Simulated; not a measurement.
Method: DFT PBE, scalar-relativistic, plane waves, PAW. All cells share a 420 eV cutoff and Γ-centred k meshes spaced about 0.3 Å⁻¹ or finer (0.25 for metals, 2π included). No spin polarisation.

Temperature and zero-point effects are left out.

Two forms of B2Pd3Pt were relaxed alike.

1.

```xyz
6
Lattice="0.0000 3.7772 3.8930 2.4726 0.0000 3.8930 2.4726 3.7772 0.0000" Properties=species:S:1:pos:R:3 pbc="T T T"
B     3.7089    5.6659    3.9306
B     1.2363    1.8886    0.0377
Pd    2.4726    3.7772    7.1992
Pd    2.4726    2.4308    1.9351
Pd    2.4726    5.1237    1.9351
Pt    2.4726    3.7772    4.4271
```

2.

```xyz
6
Lattice="4.7386 0.0000 0.0000 0.0000 3.1872 0.0000 -0.0874 0.0000 5.1778" Properties=species:S:1:pos:R:3 pbc="T T T"
B     0.0134    0.0000    0.0180
B     2.2919    1.5936    2.5679
Pd    1.0809    1.5936    4.3622
Pd    3.5690    1.5936    0.8057
Pd    3.4860    0.0000    3.4117
Pt    1.1867    0.0000    1.7789
```

Question: Which is lower in energy, and by how much?

Answer: Cell 2 is lower, by 211 meV/atom. Cell 1 has space group Fmm2 (No. 42), 12.1 Å³/atom and no gap on its mesh; cell 2 has space group Pm (No. 6), 13.0 Å³/atom and no gap. Counting B atoms around Pd and Pt (those within 1.25 times the shortest such distance or 1.15 times the sum of covalent radii, 1.27 where that leaves under three), cell 1 has Pd 4, Pt 4 and cell 2 has Pd 3, Pt 3. The lower one is the more open, so pressure narrows the difference. In cell 1, around B lie 2 Pt at 2.31 Å, 6 Pd at 2.33–2.41 Å and 2 B at 2.47 Å; around Pd on a site of symmetry mm2 lie 4 B at 2.34 Å, 3 Pt at 2.71–2.77 Å, 4 Pd at 2.79–2.86 Å and 4 Pd at 3.13 Å; around Pt lie 4 B at 2.31 Å, 7 Pd at 2.71–2.83 Å and 4 Pd at 3.14 Å; 1 more site not described. In cell 2, around B on its first site lie 1 Pt at 2.12 Å and 5 Pd at 2.14 Å; Pd on its first site is surrounded by 3 B at 2.14–2.16 Å, 8 Pd at 2.85–3.19 Å and 4 Pt at 3.04 Å; around Pt lie 3 B at 2.09–2.12 Å, 10 Pd at 2.82–3.04 Å and 2 Pt at 3.19 Å; 3 more sites not described. Both come from trial cells of a structure search.

These runs have no spin–orbit coupling, which can matter for Pt. Trial moments fell under 0.15 μB along the way in Fmm2 and Pm; another start might hold them. With atoms moved at random, cell 2 came back. Cell 1 had no clear such test and can be a saddle point.

Wall-clock times, where recorded: PBE single point (2 runs, 6 atoms), 30 to 41 s each on one thread; PBE cell relaxation (2 runs, 6 atoms), 2.6 to 3.7 min each on one thread; PBE phonon run, 17 min on 3 threads. They ran on Intel Xeon 6975P-C (Granite Rapids). Launch command of the longest: `dft run input.yaml --threads 3 --pin off --max-ram 7680MiB --backend cpu --events-out ev --progress --plain --runs-dir out`. This isn't a like-for-like benchmark. The hosts were shared, so the times are rough. The program was a development build.
